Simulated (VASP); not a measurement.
**RbPbCl3 (strained cubic perovskite): a PBE single-point calculation in VASP**

INCAR

```
ISMEAR = -1
NELM = 120
LCHARG = .FALSE.
GGA = PE
LWAVE = .FALSE.
EDIFF = 1E-7
PREC = Accurate
LREAL = .FALSE.
ISIF = 2
SIGMA = 0.02
NBANDS = 30
ENCUT = 520
IBRION = -1
LASPH = .TRUE.
NSW = 0
```

KPOINTS

```
KPOINTS created by Atomic Simulation Environment
0
Gamma
4 4 4
0 0 0
```

KPOINTS_OPT

```
special points
4
Reciprocal
0.0000000000 0.0000000000 0.0000000000 1
0.0000000000 0.5000000000 0.0000000000 1
0.5000000000 0.5000000000 0.0000000000 1
0.5000000000 0.5000000000 0.5000000000 1
```

POSCAR

```
Rb Pb Cl
 1.0000000000000000
     5.6296732772000002    0.0000000000000000    0.0000000000000000
     0.0000000000000000    5.6296732772000002    0.0000000000000000
     0.0000000000000000    0.0000000000000000    5.6296732772000002
 Rb  Pb  Cl
   1   1   3
Cartesian
  0.0000000000000000  0.0000000000000000  0.0000000000000000
  2.8148366386000001  2.8148366386000001  2.8148366386000001
  2.8148366386000001  2.8148366386000001  0.0000000000000000
  2.8148366386000001  0.0000000000000000  2.8148366386000001
  0.0000000000000000  2.8148366386000001  2.8148366386000001
```

VASP ran with the recommended PBE PAW datasets (44 valence electrons in the cell).

Command

```
mpirun -np 1 vasp_std
```

OSZICAR

```
N       E                     dE             d eps       ncg     rms          rms(c)
DAV:   1     0.402231321129E+03    0.40223E+03   -0.19380E+04   600   0.134E+03
DAV:   2     0.271401548031E+02   -0.37509E+03   -0.35915E+03   704   0.316E+02
DAV:   3    -0.163042775877E+02   -0.43444E+02   -0.43005E+02   778   0.116E+02
DAV:   4    -0.181867799552E+02   -0.18825E+01   -0.18739E+01   954   0.290E+01
DAV:   5    -0.182414110031E+02   -0.54631E-01   -0.54622E-01   816   0.331E+00    0.536E+00
DAV:   6    -0.173553282360E+02    0.88608E+00   -0.15043E+00   858   0.123E+01    0.344E+00
DAV:   7    -0.173079832108E+02    0.47345E-01   -0.61235E-01   920   0.419E+00    0.197E+00
DAV:   8    -0.173201436092E+02   -0.12160E-01   -0.85873E-02   872   0.244E+00    0.364E-01
DAV:   9    -0.173162284290E+02    0.39152E-02   -0.21531E-02   952   0.115E+00    0.141E-01
DAV:  10    -0.173166388102E+02   -0.41038E-03   -0.25083E-03   778   0.314E-01    0.449E-02
DAV:  11    -0.173166609380E+02   -0.22128E-04   -0.23873E-04   964   0.113E-01    0.193E-02
DAV:  12    -0.173166613223E+02   -0.38433E-06   -0.35925E-05   788   0.675E-02    0.114E-02
DAV:  13    -0.173166605413E+02    0.78107E-06   -0.46578E-06   828   0.143E-02    0.351E-03
DAV:  14    -0.173166607170E+02   -0.17572E-06   -0.86027E-07   762   0.112E-02    0.665E-04
DAV:  15    -0.173166608464E+02   -0.12943E-06   -0.73069E-08   502   0.241E-03    0.371E-04
DAV:  16    -0.173166608340E+02    0.12414E-07   -0.19431E-08   474   0.144E-03
   1 F= -.17316661E+02 E0= -.17316661E+02  d E =-.139734E-10
       N       E                     dE             ncg
DAV:   1     0.988468763579E+03   -0.27292E+04      240
DAV:   2    -0.498341700707E+03   -0.14868E+04      290
DAV:   3    -0.674245024772E+03   -0.17590E+03      312
DAV:   4    -0.681863870217E+03   -0.76188E+01      378
DAV:   5    -0.682101041266E+03   -0.23717E+00      318
DAV:   6    -0.682106080784E+03   -0.50395E-02      352
DAV:   7    -0.682106313679E+03   -0.23289E-03      314
DAV:   8    -0.682106320231E+03   -0.65521E-05      392
DAV:   9    -0.682106320488E+03   -0.25738E-06      284
DAV:  10    -0.682106320493E+03   -0.45616E-08      216
```

From OUTCAR

```
k-points           NKPTS =     10   k-points in BZ     NKDIM =     10   number of bands    NBANDS=     30

   NELECT =      44.0000    total number of electrons

   dimension x,y,z NGX =    42 NGY =   42 NGZ =   42
   dimension x,y,z NGXF=    84 NGYF=   84 NGZF=   84

  energy-cutoff  :      520.00
  volume of cell :      178.42
      direct lattice vectors                 reciprocal lattice vectors
     5.629673277  0.000000000  0.000000000     0.177630202  0.000000000  0.000000000
     0.000000000  5.629673277  0.000000000     0.000000000  0.177630202  0.000000000
     0.000000000  0.000000000  5.629673277     0.000000000  0.000000000  0.177630202

 k-points in reciprocal lattice and weights: KPOINTS created by Atomic Simulation Env
   0.00000000  0.00000000  0.00000000       0.016
   0.25000000  0.00000000  0.00000000       0.094
   0.50000000  0.00000000  0.00000000       0.047
   0.25000000  0.25000000  0.00000000       0.188
   0.50000000  0.25000000  0.00000000       0.188
   0.50000000  0.50000000  0.00000000       0.047
   0.25000000  0.25000000  0.25000000       0.125
   0.50000000  0.25000000  0.25000000       0.188
   ...

 E-fermi :   1.6732

 k-point     1 :       0.0000    0.0000    0.0000
  band No.  band energies     occupation
      1     -25.6861      2.00000
      2     -15.4999      2.00000
      3     -15.4999      2.00000
      4     -15.2737      2.00000
      5     -15.2737      2.00000
      6     -15.2737      2.00000
      7     -13.7938      2.00000
      8     -12.9548      2.00000
      9     -12.9548      2.00000
     10      -9.7404      2.00000
     11      -9.7404      2.00000
     12      -9.7404      2.00000
     13      -5.3346      2.00000
     14      -3.3132      2.00000
     15      -3.3132      2.00000
     16      -3.3132      2.00000
     17      -1.2743      2.00000
     18      -1.2743      2.00000
     19      -1.2743      2.00000
     20      -1.2267      2.00000
     21      -1.2267      2.00000
     22      -1.2267      2.00000
     23       4.1671      0.00000
     24       6.1199      0.00000
     25       6.1199      0.00000
     26       6.9788      0.00000
     27       6.9788      0.00000
     28       6.9788      0.00000
     29       7.4093      0.00000
     30       7.4093      0.00000

 k-point     2 :       0.2500    0.0000    0.0000
  band No.  band energies     occupation
      1     -25.6860      2.00000
      2     -15.4998      2.00000
      3     -15.4517      2.00000
      4     -15.2744      2.00000
      5     -15.2744      2.00000
      6     -15.2737      2.00000
      7     -13.7179      2.00000
      8     -13.1131      2.00000
      9     -12.9538      2.00000
     10      -9.7388      2.00000
     11      -9.7388      2.00000
     12      -9.7373      2.00000
     13      -5.9097      2.00000
     14      -3.2618      2.00000
     15      -3.2618      2.00000
     16      -2.3084      2.00000
     17      -1.3355      2.00000
     18      -1.3355      2.00000
     19      -1.3250      2.00000
     20      -1.2553      2.00000
     21      -1.2553      2.00000
     22      -1.1112      2.00000
     23       4.6698      0.00000
     24       5.9093      0.00000
     25       6.4384      0.00000
     26       6.5240      0.00000
     27       6.8127      0.00000
     28       6.8127      0.00000
     29       7.2035      0.00000
     30       7.7812      0.00000

 k-point     3 :       0.5000    0.0000    0.0000
  band No.  band energies     occupation
      1     -25.6858      2.00000
      2     -15.4997      2.00000
      3     -15.4016      2.00000
      4     -15.2751      2.00000
      5     -15.2751      2.00000
      6     -15.2737      2.00000
      7     -13.5357      2.00000
      8     -13.3801      2.00000
      9     -12.9529      2.00000
     10      -9.7371      2.00000
     11      -9.7371      2.00000
     12      -9.7345      2.00000
     13      -6.2614      2.00000
     14      -3.2064      2.00000
     15      -3.2064      2.00000
     16      -1.8613      2.00000
     17      -1.4119      2.00000
     18      -1.4119      2.00000
     19      -1.3740      2.00000
     20      -1.2719      2.00000
     21      -1.2719      2.00000
     22      -0.3843      2.00000
     23       4.3088      0.00000
     24       5.6729      0.00000
     25       6.3562      0.00000
     26       6.6835      0.00000
     27       6.6835      0.00000
     28       7.0357      0.00000
     29       7.6311      0.00000
     30       8.3525      0.00000

 k-point     4 :       0.2500    0.2500    0.0000
  band No.  band energies     occupation
      1     -25.6858      2.00000
      2     -15.4767      2.00000
      3     -15.4241      2.00000
      4     -15.2751      2.00000
      5     -15.2744      2.00000
      6     -15.2744      2.00000
      7     -13.6535      2.00000
      8     -13.1659      2.00000
      9     -13.0413      2.00000
     10      -9.7415      2.00000
     11      -9.7373      2.00000
     12      -9.7361      2.00000
     13      -6.3724      2.00000
     14      -3.2048      2.00000
     15      -2.5748      2.00000
     16      -2.1198      2.00000
     17      -1.5538      2.00000
     18      -1.3612      2.00000
     19      -1.3230      2.00000
     20      -1.2958      2.00000
     21      -1.0893      2.00000
     22      -0.9318      2.00000
     23       5.0178      0.00000
     24       5.5211      0.00000
     25       5.8164      0.00000
     26       6.5912      0.00000
     27       6.8067      0.00000
     28       6.8068      0.00000
     29       7.4888      0.00000
     30       7.9040      0.00000

 k-point     5 :       0.5000    0.2500    0.0000
  band No.  band energies     occupation
      1     -25.6857      2.00000
      2     -15.4705      2.00000
      3     -15.3771      2.00000
      4     -15.2758      2.00000
      5     -15.2751      2.00000
      6     -15.2743      2.00000
      7     -13.4901      2.00000
      8     -13.3803      2.00000
      9     -13.0693      2.00000
     10      -9.7402      2.00000
     11      -9.7389      2.00000
     12      -9.7358      2.00000
     13      -6.6907      2.00000
     14      -3.1430      2.00000
     15      -2.3301      2.00000
     16      -1.9701      2.00000
     17      -1.5650      2.00000
     18      -1.4278      2.00000
     19      -1.3545      2.00000
     20      -1.3131      2.00000
     21      -1.0463      2.00000
     22      -0.1550      2.00000
     23       4.0610      0.00000
     24       5.3388      0.00000
     25       6.0042      0.00000
     26       6.4337      0.00000
     27       6.7491      0.00000
     28       7.3286      0.00000
     29       7.8111      0.00000
     30       7.9522      0.00000

 k-point     6 :       0.5000    0.5000    0.0000
  band No.  band energies     occupation
      1     -25.6856      2.00000
      2     -15.4546      2.00000
      3     -15.3361      2.00000
      4     -15.2765      2.00000
      5     -15.2750      2.00000
      6     -15.2750      2.00000
      7     -13.3805      2.00000
      8     -13.3805      2.00000
      9     -13.2536      2.00000
     10      -9.7433      2.00000
     11      -9.7433      2.00000
     12      -9.7346      2.00000
     13      -6.9998      2.00000
     14      -3.0734      2.00000
     15      -2.0725      2.00000
     16      -1.5677      2.00000
     17      -1.5677      2.00000
     18      -1.4435      2.00000
     19      -1.4435      2.00000
     20      -1.4123      2.00000
     21      -0.8703      2.00000
     22       0.4666      2.00000
     23       3.8243      0.00000
     24       3.8243      0.00000
     25       6.2414      0.00000
     26       6.4539      0.00000
     27       7.2388      0.00000
     28       7.6168      0.00000
     29       7.6168      0.00000
     30       7.7938      0.00000

 k-point     7 :       0.2500    0.2500    0.2500
  band No.  band energies     occupation
      1     -25.6857      2.00000
      2     -15.4240      2.00000
      3     -15.4240      2.00000
      4     -15.2751      2.00000
      5     -15.2751      2.00000
      6     -15.2751      2.00000
      7     -13.6012      2.00000
      8     -13.1640      2.00000
      9     -13.1640      2.00000
     10      -9.7433      2.00000
     11      -9.7433      2.00000
     12      -9.7346      2.00000
     13      -6.7799      2.00000
     14      -2.5105      2.00000
     15      -2.5105      2.00000
     16      -2.0447      2.00000
     17      -1.6380      2.00000
     18      -1.6380      2.00000
     19      -1.1027      2.00000
     20      -1.1027      2.00000
     21      -1.0769      2.00000
     22      -0.7863      2.00000
     23       5.1094      0.00000
     24       5.2329      0.00000
     25       5.2329      0.00000
     26       5.8846      0.00000
     27       7.1039      0.00000
     28       7.1039      0.00000
     29       7.8315      0.00000
     30       7.8863      0.00000

 ...

  Total        1.1875907      1.1875907      1.1875907     -0.0000000      0.0000000      0.0000000
  in kB       10.6641885     10.6641885     10.6641885     -0.0000000      0.0000000      0.0000000
  external PRESSURE =      10.6641885 kB  Pullay stress =       0.0000000 kB

 POSITION                                       TOTAL-FORCE (eV/Angst)
 -----------------------------------------------------------------------------------
      0.00000      0.00000      0.00000         0.000000      0.000000      0.000000
      2.81484      2.81484      2.81484         0.000000      0.000000      0.000000
      2.81484      2.81484      0.00000         0.000000      0.000000      0.000000
      2.81484      0.00000      2.81484         0.000000      0.000000      0.000000
      0.00000      2.81484      2.81484         0.000000      0.000000      0.000000
 -----------------------------------------------------------------------------------
    total drift:                                0.000000     -0.000000     -0.000000

  FREE ENERGIE OF THE ION-ELECTRON SYSTEM (eV)
  ---------------------------------------------------
  free  energy   TOTEN  =       -17.3166608340 eV

  energy  without entropy=      -17.3166608340  energy(sigma->0) =      -17.31666083
```

```json
{
 "gap between bands v and c": "2.03 eV",
 "least direct gap": "2.03 eV",
 "pressure": "1.1 GPa"
}
```

Band v is the last that the valence electrons fill when counted band by band, and c is the next.

The run took about 65 s on one core of a shared host (Intel Xeon Platinum 8488C) and held 0.29 GiB at most.
